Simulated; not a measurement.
Levels of theory for ZrTiO4 (anatase sites, C2/m)

All numbers come from an electronic-structure code. These are computed values for a non-magnetic cell that may be hypothetical; none is a measurement.

Structure: a 12-atom cell of ZrTiO4 built on the anatase structure (relaxed group C2/m), at its r2SCAN minimum. Space group C2/m (No. 12), monoclinic; a = 10.892 Å, b = 3.895 Å, c = 7.787 Å, β = 111.1° in the conventional setting, 12.84 Å³ an atom. Around Ti lie 6 O at 1.92–1.99 Å and 1 Ti at 3.04 Å; around O lie 1 Ti at 1.99 Å and 2 Zr at 2.03 Å; around O lie 2 Ti at 1.95–1.97 Å and 1 Zr at 2.07 Å; around O lie 2 Ti at 1.99 Å and 1 Zr at 2.16 Å; around Zr lie 6 O at 2.03–2.16 Å; around O lie 1 Ti at 1.92 Å and 2 Zr at 2.07–2.16 Å.

Gaps on the r2SCAN cell, each the least over its mesh and the special points:
```
  level  k mesh  gap (eV)      kind                       edges  least direct gap (eV)
PBE+SOC   8×8×4      2.73  indirect  (-0.031, 0.417, 0.229) → Γ                   2.97
 r2SCAN   8×8×4      3.14  indirect  (-0.031, 0.417, 0.229) → Γ                   3.38
  HSE06   4×4×2      4.28  indirect  (-0.031, 0.417, 0.229) → Γ                   4.53
   PBE0   4×4×2      5.03  indirect  (-0.031, 0.417, 0.229) → Γ                   5.29
```
Wave cutoffs: 420 eV, 500 eV (r2SCAN).
Points off the special ones are mesh points or PBE's searched band edges, reused at the other levels. PBE's own run along the path (2.75 eV) came before the search for the edges and missed one, so it isn't listed.

With HSE06 the valence top lies at k = (-0.031, 0.417, 0.229) and the conduction bottom at Γ, 4.28 eV higher; the smallest vertical gap, at Y₂–Γ (0.40 of the way from Y₂), is 4.53 eV.

All these functionals give a gap of the same kind, indirect.

r2SCAN (ground state on 6×6×4): The electronic dielectric tensor ε∞ is a tensor with principal values 4.71, 4.99, 5.21. Born charges, averaged over directions: Ti +5.92, O -2.93 to -2.81, Zr +5.52 e. The program notes that the ground state's band table doesn't vouch for all the bands that the response reads.

Only the levels marked +SOC include spin-orbit coupling.

Coordinates of k points refer to the reciprocal vectors of the primitive cell of the runs.

The meshes of the hybrids are coarse, so their gaps aren't converged to the digits shown.

Run times: 8 timed runs behind this (inputs of 12 atoms) took 8.8 s to 2.4 min of wall time each (median 26 s), on one NVIDIA H100 GPU, with 2 threads of AMD EPYC 7R13 (Zen 3). Of these: PBE band structure, 8.8 s; r2SCAN single point, 10 s; r2SCAN relaxation, 17 s; PBE relaxation, 24 s; PBE0 single point, 61 s; HSE06 single point, 66 s. This isn't a like-for-like benchmark. The hosts were shared, so the times are rough. The program was a development build.
